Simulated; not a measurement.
Method: DFT PBE, scalar-relativistic, plane waves, PAW. All cells share a 420 eV cutoff and Γ-centred k meshes spaced at most about 0.3 Å⁻¹ (about 0.25 or finer for metals, 2π included). No spin polarisation in the final relaxations.

All energies are static (0 K, no zero-point motion).

Compare these two cells of GaAsSe3, each relaxed at this level.

A.

```xyz
5
Lattice="5.1142 0.0000 0.0000 0.0000 5.1142 0.0000 0.0000 0.0000 6.3194" Properties=species:S:1:pos:R:3 pbc="T T T"
Ga    2.5571    2.5571    5.5846
As    0.0000    0.0000    0.0716
Se    0.0000    0.0000    2.2821
Se    2.5571    0.0000    5.3330
Se    0.0000    2.5571    5.3330
```

B.

```xyz
5
Lattice="4.1709 0.0000 0.0000 -2.0854 3.6121 0.0000 0.0000 0.0000 8.2426" Properties=species:S:1:pos:R:3 pbc="T T T"
Ga    0.0000    2.4081    4.1213
As    2.0854    1.2040    0.0000
Se    0.0000    0.0000    6.7125
Se    0.0000    0.0000    1.5300
Se    2.0854    1.2040    4.1213
```

Question: Which would you expect to be lower, and how large is the difference?

Answer: A is lower, by 110 meV/atom. A has space group P4mm (No. 99), 33.1 Å³/atom and no gap on its mesh; B has space group P-6m2 (No. 187), 24.8 Å³/atom and no gap. Counting As or Se atoms around Ga (for each partner element, those within 1.25 times its shortest distance or 1.15 times the sum of covalent radii, where it is the nearest in units of that sum or under 1.3), A has Ga 4 and B has Ga 3. Even the lower one lies +0.04 eV/atom against the reference forms of the elements (uncorrected), so neither is stable at this level. In A, Ga is surrounded by 4 Se at 2.57 Å; around As lie 1 Se at 2.21 Å and 4 Se at 2.77 Å; around Se on a site of symmetry 4mm lies 1 As at 2.21 Å; 1 more site not described. In B, Ga has 3 Se at 2.41 Å and 6 Se at 3.54 Å; around As lie 6 Se at 2.85 Å; Se on a site of symmetry 3m has 3 As at 2.85 Å, 1 Se at 3.06 Å, 3 Ga at 3.54 Å and 3 Se at 3.54 Å; 1 more site not described. Both come from invented guesses. A third cell relaxed alike, in P6_3/mmc, lies 162 meV/atom below the lower of the two.

No dispersion correction is applied, so the spacing and binding between layers, chains or molecules are poorly described (P4mm, P-6m2), and this can change margins and order among such cells. Cells relaxed within their symmetry can be saddle points.

Time and hardware: 3 of the runs behind this (PBE cell relaxation; inputs of 5 to 10 atoms) took 3 to 15 min of wall time each, on one thread of Arm Neoverse N1. Launch command: `dft run input.yaml --threads 1 --pin off --max-ram 2560MiB --backend cpu --events-out ev --progress --plain --runs-dir out`. The hosts were shared with other jobs. The program was a development build.
